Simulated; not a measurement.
Method: DFT PBE, scalar-relativistic, plane waves, PAW. All cells share a 420 eV cutoff and Γ-centred k meshes spaced at most about 0.3 Å⁻¹ (about 0.25 or finer for metals, 2π included). Cells run with spin keep no moment; the others have no spin polarisation.

Each guess is relaxed in cell and atoms at zero pressure, on a coarse mesh first where it starts far from rest and then on a converged one. The steps can't lower the symmetry of the start, but it can rise. Energies are static (0 K, no zero-point motion).

Two unrelaxed guesses for TiAl3N4:

A. (collinear spin from parallel moments)

```
Ti Al N
1.0
     3.30668    0.00000    0.00000
     0.00000    3.30668    0.00000
     0.00000    0.00000    9.35269
Ti Al N
1 3 4
Direct
  0.50000 0.50000 0.00000
  0.00000 0.00000 0.75000
  0.00000 0.00000 0.25000
  0.50000 0.50000 0.50000
  0.00000 0.00000 0.00000
  0.50000 0.50000 0.25000
  0.00000 0.00000 0.50000
  0.50000 0.50000 0.75000
```

B. (collinear spin from parallel moments)

```
Ti Al N
1.0
    -2.33817    2.33817    4.67635
     2.33817   -2.33817    4.67635
     2.33817    2.33817   -4.67635
Ti Al N
1 3 4
Direct
  0.00000 0.00000 0.00000
  0.50000 0.50000 0.00000
  0.75000 0.25000 0.50000
  0.25000 0.75000 0.50000
  0.75000 0.75000 0.00000
  0.25000 0.25000 0.00000
  0.50000 0.00000 0.50000
  0.00000 0.50000 0.50000
```

Question: Where do they end, and which end is lower?

Answer: A ends lower, by 67 meV/atom. A: P4/mmm at 12.8 Å³/atom → P4/mmm at 8.8 Å³/atom; B: I4/mmm at 12.8 Å³/atom → I4/mmm at 8.8 Å³/atom. Counting N atoms around Al and Ti (those within 1.25 times the shortest such distance or 1.15 times the sum of covalent radii), the end of A and the end of B both have Ti 6, Al 6. End of A. Conventional cell: a = 2.906 Å, c = 8.356 Å. Around Ti lie 6 N at 2.05–2.16 Å, 4 Ti at 2.91 Å and 8 Al at 2.97 Å; Al on a site of symmetry 4/mmm has 6 N at 2.01–2.05 Å; around N on a site of symmetry 4mm lie 5 Al at 2.01–2.05 Å and 1 Ti at 2.16 Å; 3 more sites not described. End of B. Conventional cell: a = 4.133 Å, c = 8.281 Å. Ti is surrounded by 6 N at 2.07–2.15 Å and 12 Al at 2.92–2.93 Å; Al on a site of symmetry 4/mmm has 6 N at 1.99–2.07 Å, 4 Ti at 2.92 Å and 8 Al at 2.93 Å; around N on a site of symmetry 4mm lie 5 Al at 1.99–2.07 Å and 1 Ti at 2.15 Å; 2 more sites not described.

Ends held by symmetry can be saddle points.
